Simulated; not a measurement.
Method: DFT PBE, scalar-relativistic, plane waves, PAW. All cells share a 420 eV cutoff and Γ-centred k meshes spaced at most about 0.3 Å⁻¹ (about 0.25 or finer for metals, 2π included). No spin polarisation in the final relaxations.

Each of these unrelaxed guesses is relaxed in cell and atoms within its symmetry. A guess keeps its type if space group and coordination stay and the shape of the cell changes little (axis ratios within about 15 %, angles within 6°); the volume may change.

1. In4O

```
CELL_PARAMETERS angstrom
-3.26873 3.26873 3.26873
3.26873 -3.26873 3.26873
3.26873 3.26873 -3.26873
ATOMIC_POSITIONS crystal
In 0.34960 0.34960 0.34960
In 0.65040 0.00000 0.00000
In 0.00000 0.00000 0.65040
In 0.00000 0.65040 0.00000
O 0.00000 0.00000 0.00000
```

2. Li3ZrN2

```
CELL_PARAMETERS angstrom
3.24260 0.00000 0.00000
-1.62130 2.80817 0.00000
0.00000 0.00000 7.88609
ATOMIC_POSITIONS crystal
Li 0.66667 0.33333 0.88488
Li 0.66667 0.33333 0.11512
Li 0.66667 0.33333 0.50000
Zr 0.33333 0.66667 0.00000
N 0.33333 0.66667 0.32855
N 0.33333 0.66667 0.67145
```

3. Mg2Zn3S5

```
CELL_PARAMETERS angstrom
1.90654 1.10074 15.56686
-1.90654 1.10074 15.56686
0.00000 -2.20149 15.56686
ATOMIC_POSITIONS crystal
Mg 0.40000 0.40000 0.40000
Mg 0.60000 0.60000 0.60000
Zn 0.00000 0.00000 0.00000
Zn 0.80000 0.80000 0.80000
Zn 0.20000 0.20000 0.20000
S 0.70000 0.70000 0.70000
S 0.10000 0.10000 0.10000
S 0.50000 0.50000 0.50000
S 0.90000 0.90000 0.90000
S 0.30000 0.30000 0.30000
```

Q: Which guesses survive the relaxation?

A: Guesses 1 and 3 keep their type.

```csv
guess,kept,start group,end group,V start (Å³/atom),V end,"b/a and c/a, end over start",nearest neighbours start,nearest neighbours end
1,yes,I-43m,I-43m,27.9,27.2,"1.00, 1.00","In 1, O 4","In 1, O 4"
2,no,P-6m2,P-6m2,12.0,14.4,"1.00, 1.00","Li 4/6, N 7, Zr 6","Li 2/4, N 4, Zr 2"
3,yes,R-3m,R-3m,19.6,17.1,"1.00, 1.00","Mg 6, S 6, Zn 6","Mg 6, S 6, Zn 6"
```

Neighbours count within 15 % of an atom's shortest distance; end groups are read at 0.02 Å (0.05 Å in metals).

Cells relaxed within their symmetry can be saddle points.

In counts of neighbours, a slash parts the counts of unlike sites.

Timing: 3 of the runs behind this (PBE cell relaxation; inputs of 5 to 10 atoms) needed 1.7 to 4.5 min of wall time each, on 1 to 4 threads of AMD EPYC (Zen 3) or Intel Xeon at 2.5 GHz (Skylake/Cascade Lake). Launch command of the longest: `dft run input.yaml --threads 4 --pin off --max-ram 8192MiB --backend cpu --events-out ev --progress --plain --runs-dir out`. The hosts were shared, so the times are rough. The program was a development build.
